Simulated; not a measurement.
An added Be started as a split pair with a Be atom in zincblende BeS, 65 atoms, charge 0

All numbers below come from DFT, PBEsol, PAW, plane waves.

Command:

```sh
dft run in.yaml --threads 8 --pin off --max-ram 13300MiB --runs-dir r --events-out ev --progress --plain
```

The input less its lattice and atoms:

```yaml
crystal:
  symmetry: { detect: false }
kpoints:
  mp_grid: { grid: [1, 1, 1], shift: [0.25, 0.25, 0.25] }
hamiltonian:
  xc: pbesol
scf:
  occupations: { method: fermi_dirac, width: 0.01 }
relax:
  f_tol: 0.03
  max_steps: 80
  escape_saddle: false
  adjacent_minimum: "off"
output:
  forces: true
  eigenvalues: true
  populations: true
```

Start:

```
Be S
1.0
     9.67599    0.00000    0.00000
     0.00000    9.67599    0.00000
     0.00000    0.00000    9.67599
Be S
33 32
Direct
  0.00103 0.00074 0.99800
  0.99843 0.00265 0.50042
  0.99993 0.50000 0.00220
  0.00247 0.50055 0.49960
  0.49785 0.00060 0.99815
  0.49826 0.99929 0.50056
  0.50171 0.50225 0.00008
  0.42391 0.42228 0.50210
  0.24956 0.25191 0.99704
  0.24799 0.24557 0.49824
  0.24870 0.75189 0.00360
  0.25066 0.75347 0.49528
  0.74951 0.24646 0.00214
  0.75088 0.25405 0.50291
  0.75380 0.75231 0.00087
  0.75250 0.75219 0.50307
  0.25054 0.99864 0.25155
  0.25105 0.99800 0.74861
  0.25132 0.49665 0.24784
  0.24819 0.50398 0.74776
  0.74913 0.99922 0.24961
  0.75106 0.99913 0.75210
  0.75235 0.49982 0.25122
  0.74884 0.49717 0.74940
  0.00108 0.25105 0.24782
  0.00025 0.24747 0.75080
  0.99959 0.74833 0.24757
  0.00183 0.74726 0.75298
  0.50020 0.25292 0.25104
  0.49950 0.25191 0.75072
  0.49965 0.74898 0.24787
  0.50126 0.74705 0.74872
  0.57693 0.57539 0.50323
  0.12551 0.12568 0.12502
  0.12202 0.12241 0.62471
  0.12447 0.62341 0.12219
  0.12767 0.62453 0.62440
  0.62514 0.12515 0.12540
  0.62115 0.12579 0.62704
  0.62147 0.62625 0.12554
  0.62445 0.62652 0.62725
  0.37234 0.37396 0.12473
  0.37569 0.37041 0.62610
  0.37408 0.87498 0.12412
  0.37451 0.88001 0.62577
  0.87596 0.37335 0.12652
  0.87783 0.37440 0.62299
  0.87472 0.87260 0.12492
  0.87373 0.87660 0.62154
  0.37333 0.12543 0.37485
  0.37391 0.12304 0.87530
  0.37536 0.63198 0.37606
  0.37679 0.62769 0.87318
  0.87344 0.12581 0.37702
  0.87212 0.12758 0.88173
  0.87295 0.62578 0.37549
  0.87464 0.62569 0.87486
  0.12665 0.37307 0.37600
  0.12752 0.37306 0.87347
  0.12332 0.87452 0.37581
  0.12577 0.87434 0.87614
  0.62683 0.37871 0.37265
  0.62547 0.37401 0.87249
  0.62731 0.86964 0.37470
  0.62509 0.87667 0.87412
```

Steps:

```csv
step,energy less the first (eV),largest force component (eV/Å)
start,0.000,25.067
1,-7.081,11.879
2,-10.654,4.001
3,-11.559,1.110
4,-11.669,0.523
5,-11.703,0.288
6,-11.731,0.278
7,-11.771,0.264
8,-11.782,0.409
9,-11.786,0.517
10,-11.837,0.125
11,-11.853,0.127
12,-11.881,0.124
13,-11.898,0.255
14,-11.926,0.086
15,-11.938,0.078
16,-11.940,0.061
17,-11.942,0.021
18,-11.942,0.021
```

A structure on the way, about -11.79 eV from the start:

```
Be S
1.0
     9.67599    0.00000    0.00000
     0.00000    9.67599    0.00000
     0.00000    0.00000    9.67599
Be S
33 32
Cartesian
  0.0027 0.0022 9.6751
  9.6549 9.6539 4.8359
  9.6313 4.8127 0.0536
  0.0155 4.8267 4.8164
  4.8142 9.6296 0.0548
  4.8264 0.0152 4.8152
  4.8234 4.8229 9.6129
  4.3825 4.3762 4.8050
  2.3952 2.3947 0.0060
  2.3246 2.3242 4.8437
  2.4443 7.2712 0.0368
  2.3913 7.2715 4.8815
  7.2713 2.4437 0.0353
  7.2726 2.3918 4.8813
  7.3004 7.2995 9.5837
  7.3086 7.3098 4.8104
  2.4294 9.6475 2.4024
  2.4043 9.6537 7.2807
  2.3958 4.7721 2.3836
  2.3382 4.8411 7.3182
  7.2711 0.0331 2.4029
  7.2612 0.0091 7.2648
  7.0364 5.1490 2.5470
  7.2892 4.8006 7.2712
  9.6504 2.4282 2.4017
  9.6537 2.4034 7.2801
  0.0336 7.2699 2.4033
  0.0089 7.2601 7.2645
  4.7684 2.3913 2.3804
  4.8412 2.3363 7.3201
  5.1382 7.0465 2.5370
  4.7997 7.2903 7.2725
  5.7066 5.7232 4.1598
  1.2030 1.2022 1.2276
  1.1564 1.1560 6.0812
  1.2186 6.0430 1.2113
  1.2031 6.0403 6.0547
  6.0431 1.2194 1.2120
  6.0401 1.2038 6.0547
  6.0811 6.0824 1.0073
  6.0947 6.0960 6.0978
  3.6291 3.6291 1.1811
  3.4544 3.4546 6.2061
  3.6590 8.4160 1.2802
  3.6257 8.4752 6.0396
  8.4185 3.6566 1.2783
  8.4757 3.6258 6.0398
  8.4739 8.4739 1.2009
  8.4761 8.4763 6.0699
  3.5983 1.2096 3.6322
  3.6138 1.1617 8.5122
  3.6173 5.9683 3.6752
  3.6053 6.0461 8.4529
  8.4669 1.2215 3.6366
  8.4504 1.2154 8.4883
  8.5460 6.0858 3.6340
  8.4945 6.0374 8.4518
  1.2097 3.5987 3.6319
  1.1636 3.6129 8.5114
  1.2213 8.4659 3.6362
  1.2151 8.4506 8.4881
  5.9698 3.6196 3.6743
  6.0466 3.6053 8.4528
  6.0857 8.5466 3.6336
  6.0384 8.4946 8.4519
```

End:

```xyz
65
Lattice="9.6760 0.0000 0.0000 0.0000 9.6760 0.0000 0.0000 0.0000 9.6760" Properties=species:S:1:pos:R:3 pbc="T T T"
Be    9.6712    9.6713    9.6744
Be    9.6310    9.6311    4.8472
Be    9.6376    4.8221    0.0371
Be    0.0378    4.8412    4.8312
Be    4.8218    9.6379    0.0370
Be    4.8411    0.0380    4.8311
Be    4.8455    4.8455    9.6410
Be    4.5911    4.5905    5.0986
Be    2.3990    2.3992    0.0242
Be    2.3360    2.3361    4.8381
Be    2.4226    7.2595    0.0177
Be    2.4067    7.2690    4.8796
Be    7.2593    2.4228    0.0176
Be    7.2689    2.4067    4.8796
Be    7.2779    7.2780    9.6104
Be    7.1990    7.1990    4.6311
Be    2.4214    9.6572    2.4163
Be    2.3926    9.6508    7.2782
Be    2.4063    4.7988    2.4104
Be    2.3378    4.8335    7.3376
Be    7.2670    0.0577    2.3986
Be    7.2510    9.6524    7.2486
Be    7.1876    5.0254    2.4809
Be    7.2637    4.7921    7.2736
Be    9.6568    2.4216    2.4162
Be    9.6506    2.3927    7.2782
Be    0.0577    7.2673    2.3986
Be    9.6522    7.2511    7.2487
Be    4.7987    2.4064    2.4104
Be    4.8334    2.3380    7.3375
Be    5.0244    7.1881    2.4802
Be    4.7920    7.2638    7.2735
Be    5.7218    5.7223    3.9814
S     1.2001    1.2004    1.2294
S     1.1564    1.1566    6.0699
S     1.2306    6.0362    1.2113
S     1.2151    6.0438    6.0720
S     6.0359    1.2307    1.2112
S     6.0437    1.2153    6.0720
S     6.0786    6.0785    1.0848
S     5.9850    5.9851    6.0668
S     3.6365    3.6365    1.2050
S     3.4672    3.4674    6.2091
S     3.6446    8.4249    1.2595
S     3.6333    8.4822    6.0507
S     8.4243    3.6450    1.2592
S     8.4821    3.6334    6.0507
S     8.4722    8.4722    1.2082
S     8.4144    8.4144    6.0276
S     3.6063    1.2155    3.6390
S     3.6050    1.1632    8.5181
S     3.6286    5.9983    3.6919
S     3.6043    6.0429    8.4697
S     8.4666    1.2246    3.6444
S     8.4461    1.1961    8.4776
S     8.5964    6.0583    3.6025
S     8.4677    6.0331    8.4529
S     1.2153    3.6064    3.6390
S     1.1629    3.6052    8.5181
S     1.2246    8.4669    3.6445
S     1.1960    8.4462    8.4777
S     5.9981    3.6287    3.6920
S     6.0429    3.6045    8.4698
S     6.0579    8.5963    3.6023
S     6.0331    8.4679    8.4528
```

The calculation finished and met its thresholds.

Time: 2.9 min of wall time on 8 threads of an EPYC 7R43 processor, on a host shared with other runs; peak host memory 1.4 GiB.

Task: How much energy did the relaxation gain, and which atom moved most?

Result: 11.94 eV in 18 steps, from a start with small random displacements (neighbours that lie too close to an added atom are first pushed off); atom 33 (Be) moved 0.91 Å, the median atom 0.05 Å (drift of the whole cell removed).

The one k point has no symmetry partners, which can distort the end along one axis.
